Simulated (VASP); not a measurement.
Crystal: Zn2SnN2.

```xyz
5
Lattice="2.3445 1.3536 4.3799 -2.3445 1.3536 4.3799 0.0000 -2.7072 4.3799" Properties=species:S:1:pos:R:3 pbc="T T T"
Zn    0.0000    0.0000   12.0079
Zn    0.0000    0.0000    9.6465
Sn    0.0000    0.0000    1.4749
N     0.0000    0.0000    6.4776
N     0.0000    0.0000    3.3437
```

The cell was built by a generator and needn't be a form met in nature.

- Program: VASP 6.6.1
- Task: relaxation of cell and atoms
- Functional: PBE
- Potentials or basis: VASP PAW PBE potentials, release 64 (Zn, Sn_d, N)
- Cutoff: 520 eV
- k mesh: 4 × 4 × 4
- Occupations: gaussian, width 0.15 eV
- Spin: no spin polarisation

At the start: pressure -0.3 GPa; volume 16.68 Å³/atom.

Problem. Where does the relaxation end?

Solution. Over 23 steps the energy falls by 911.0 meV/atom and the volume is 13.65 Å³/atom (-18.1 %); space group R3m (No. 160, to 0.05 Å).

The path:
```csv
step,energy change (eV),largest force (eV/Å),pressure (GPa),volume (Å³)
1,0.0000,3.8323,-0.34,83.40
2,-0.5587,3.2916,-9.28,82.46
3,-0.6285,2.5343,-8.00,82.94
4,-1.5014,2.4921,-3.13,73.69
5,-1.8631,2.8670,7.19,66.24
6,-1.8598,3.6236,14.87,62.78
7,-2.3024,3.7945,16.33,61.65
8,-3.2306,2.6824,29.09,57.78
9,-4.1888,1.0766,12.69,62.79
10,-4.3982,0.6410,-1.89,70.76
11,-4.4638,0.6034,1.60,68.25
12,-4.4648,0.5910,2.36,67.89
13,-4.4937,0.5400,0.89,68.26
14,-4.5116,0.4908,-0.29,68.67
15,-4.5047,0.4153,-1.48,69.47
16,-4.5154,0.4751,-0.98,68.97
17,-4.5283,0.3627,-0.37,68.62
18,-4.5442,0.1954,0.72,67.81
19,-4.5450,0.1750,1.47,67.53
20,-4.5529,0.1934,-0.58,68.29
21,-4.5528,0.1231,0.08,68.24
22,-4.5529,0.1596,-0.04,68.27
23,-4.5551,0.0553,0.16,68.26
```

Final structure:
```
Zn Sn N
1.0
     1.79891    1.03860    6.08956
    -1.79891    1.03860    6.08956
     0.00000   -2.07720    6.08956
Zn Sn N
2 1 2
Direct
  0.93330 0.93330 0.93330
  0.68287 0.68287 0.68287
  0.13498 0.13498 0.13498
  0.48985 0.48985 0.48985
  0.26670 0.26670 0.26670
```

Caveat: the k mesh is coarse (spacing up to 0.40 Å⁻¹), so the values aren't converged; the volume moved by over 15 % at a fixed basis, so the end points are rough.

Timing: the PBE cell relaxation behind this (5 atoms in its input) took 3.8 min of wall time on one MPI rank of Intel Xeon 6975P-C (Granite Rapids). The command was `mpirun -np 1 vasp_std > vasp.out`. The host was shared with other jobs, which can slow a run.
